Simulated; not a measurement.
The elements of this relaxed trial crystal are hidden behind letters.

```
lattice vectors (Å)
   3.3697    1.9455    3.5612
  -3.3697    1.9455    3.5612
   0.0000   -3.8910    3.5612
fractional positions
X 0.8417 0.8417 0.8417
X 0.1583 0.1583 0.1583
Z 0.3569 0.0000 0.6431
Z 0.0000 0.6431 0.3569
Z 0.5000 0.5000 0.5000
Z 0.6431 0.3569 0.0000
```

These are results of DFT PBE, scalar-relativistic, plane waves, PAW, not measurements. Settings of the last relaxation (6-atom cell): 420 eV, 12×12×12 k points, Gaussian smearing of 0.10 eV, no spin polarisation.

- Space group: R32 (No. 155)
- Conventional cell: a = 6.739 Å, c = 10.684 Å
- Volume per atom: 23.35 Å³
- Density: 6.27 g/cm³
- Formation energy: +0.15 eV/atom
- Gap on the 12×12×12 mesh of the 6-atom cell: 0 eV (a metal)

Energies are uncorrected and count from the elements' standard states at the same level.

**Question.** X is a p-block element of period 5 and Z is a p-block element of period 4. Which elements are they?

**Answer.** X = In, Z = As, so the formula is InAs2. Density times volume gives a mean mass of 6.27 × 23.35/1.6605 = 88.2 u per atom, and this set has 88.2 u. Around In lie 6 As at 2.87–2.94 Å; around As on a site of symmetry 2 lie 2 As at 2.81 Å and 4 In at 2.87–2.94 Å; around As on a site of symmetry 32 lie 6 As at 2.81 Å. Other sets within the hints have nearly the same mass, so mass alone doesn't settle it; this one was computed.

Symmetry constrained the relaxation, so the result can be a saddle point. Another cell of InAs2 relaxed alike, in P6_3/mmc, lies 96 meV/atom lower, so this cell isn't the stable form at this level.

Wall-clock times with 6 atoms in the input, where recorded: PBE single point, 8.7 s; PBE cell relaxation (4 runs), 2.4 to 60 min each. They ran on one thread of AMD EPYC (Zen 3). Launch command: `dft run input.yaml --threads 1 --pin off --max-ram 2560MiB --backend cpu --events-out ev --progress --plain --runs-dir out`. This isn't a like-for-like benchmark. The hosts were shared, so the times are rough. The program was a development build.
